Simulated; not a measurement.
**Is this structure of LaGa2 stable?**

Atoms and cell were relaxed at zero pressure (1.1 % in volume from the start). The relaxed cell:

```
CELL_PARAMETERS angstrom
4.32652 0.00000 0.00000
-2.16326 3.74688 0.00000
0.00000 0.00000 4.46879
ATOMIC_POSITIONS crystal
Ga 0.33333 0.66667 0.50000
Ga 0.66667 0.33333 0.50000
La 0.00000 0.00000 0.00000
```

Space group P6/mmm (No. 191); conventional cell a = 4.327 Å, b = 4.327 Å, c = 4.469 Å, α = 90.00°, β = 90.00°, γ = 120.00°.

Computed with plane-wave PAW DFT: PBE, 420 eV cutoff, 7×7×6 Γ-centred mesh, methfessel-paxton occupations of width 0.090 eV. Spin: none; no U, no spin-orbit coupling.

**Question.** Where does it lie against the elements?

**Answer.** -0.700 eV an atom at 0 K against the elements' lowest computed crystals and the free molecules of gases, with no empirical correction.

**Question.** Is it stable against splitting into other phases?

**Answer.** Among the phases that we computed and relaxed alike, the lowest mixture with other formulas is 53 % LaGa + 47 % LaGa6 (shares of atoms). The cell lies 212 meV an atom below it, so this formula doesn't split. No lower structure of the same formula is in the table beyond the error of 20 meV, so it is stable at this level.

The start was: a known structure type with other elements put in, at an estimated volume. An invented cell need not be a known compound.

Caveats: differences under 20 meV an atom lie within the error of meshes and cutoff; the relaxation keeps the start's symmetry, so a distorted cell may lie lower.

Run time: the run behind this (3 atoms in its input) took 14 s on 2 threads of Arm Neoverse V2. Command: `dft run input.yaml --threads 2 --pin off --max-ram 3584MiB --backend cpu --events-out ev --progress --plain --runs-dir out`. The host was shared, so the time is rough. The program was a development build.
